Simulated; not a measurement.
All numbers below come from an electronic-structure code, DFT PBE, scalar-relativistic, plane waves, PAW. All cells share a 420 eV cutoff and Γ-centred k meshes spaced about 0.3 Å⁻¹ or finer (0.25 for metals, 2π included). No spin polarisation.

These are static total energies at zero pressure.

Two relaxed structures of MoW3:

A.

```
Mo W
1.0
     3.18051    0.00000    0.00000
     0.00000    3.18051    0.00000
     0.00000    0.00000   12.69497
Mo W
2 6
Direct
  0.50000 0.00000 0.06207
  0.00000 0.50000 0.93793
  0.00000 0.50000 0.68804
  0.50000 0.00000 0.81358
  0.00000 0.50000 0.18642
  0.50000 0.00000 0.31196
  0.00000 0.50000 0.43737
  0.50000 0.00000 0.56263
```

B.

```
Mo W
1.0
     4.49652    0.00000    0.00000
     0.00000    4.49652    0.00000
     0.00000    0.00000    3.17565
Mo W
1 3
Direct
  0.50000 0.50000 0.50000
  0.00000 0.00000 0.50000
  0.00000 0.50000 0.00000
  0.50000 0.00000 0.00000
```

Question: Which is lower in energy, and by how much?

Answer: They are level within the accuracy (4 meV/atom apart, with B the lower in these runs). A has Mo and W ordered on bcc sites, space group P4/nmm (No. 129), 16.1 Å³/atom and no gap on its mesh; B has Mo and W ordered on bcc sites, space group P4/mmm (No. 123), 16.1 Å³/atom and no gap. In A, Mo has 4 Mo at 2.75 Å, 4 W at 2.75 Å, 2 W at 3.15–3.17 Å and 4 Mo at 3.18 Å; W on its first site has 8 W at 2.76 Å, 1 Mo at 3.17 Å and 5 W at 3.18 Å; W on its second site has 4 Mo at 2.75 Å, 4 W at 2.76 Å, 1 Mo at 3.15 Å and 5 W at 3.18–3.19 Å; 1 more site not described. In B, Mo has 8 W at 2.75 Å, 2 Mo at 3.18 Å and 4 W at 3.18 Å; W on a site of symmetry 4/mmm has 8 W at 2.75 Å, 2 W at 3.18 Å and 4 Mo at 3.18 Å; around W on a site of symmetry mmm lie 4 Mo at 2.75 Å, 4 W at 2.75 Å and 6 W at 3.18 Å. Both come from trial cells of a structure search.

For metals, differences of a few meV/atom aren't resolved. These runs have no spin–orbit coupling, which can matter for W. Trial moments fell under 0.15 μB along the way in P4/nmm and P4/mmm; another start might hold them. Cells relaxed within their symmetry can be saddle points.

Wall-clock times with 4 to 8 atoms in the input, where recorded: PBE single point (2 runs), 12 to 42 s each; PBE cell relaxation (2 runs), 71 s to 3.2 min each. They ran on one thread of Arm Neoverse V1. Launch command: `dft run input.yaml --threads 1 --pin off --max-ram 2560MiB --backend cpu --events-out ev --progress --plain --runs-dir out`. Each time covers all that its run computed. The hosts were shared, and the program was a development build.
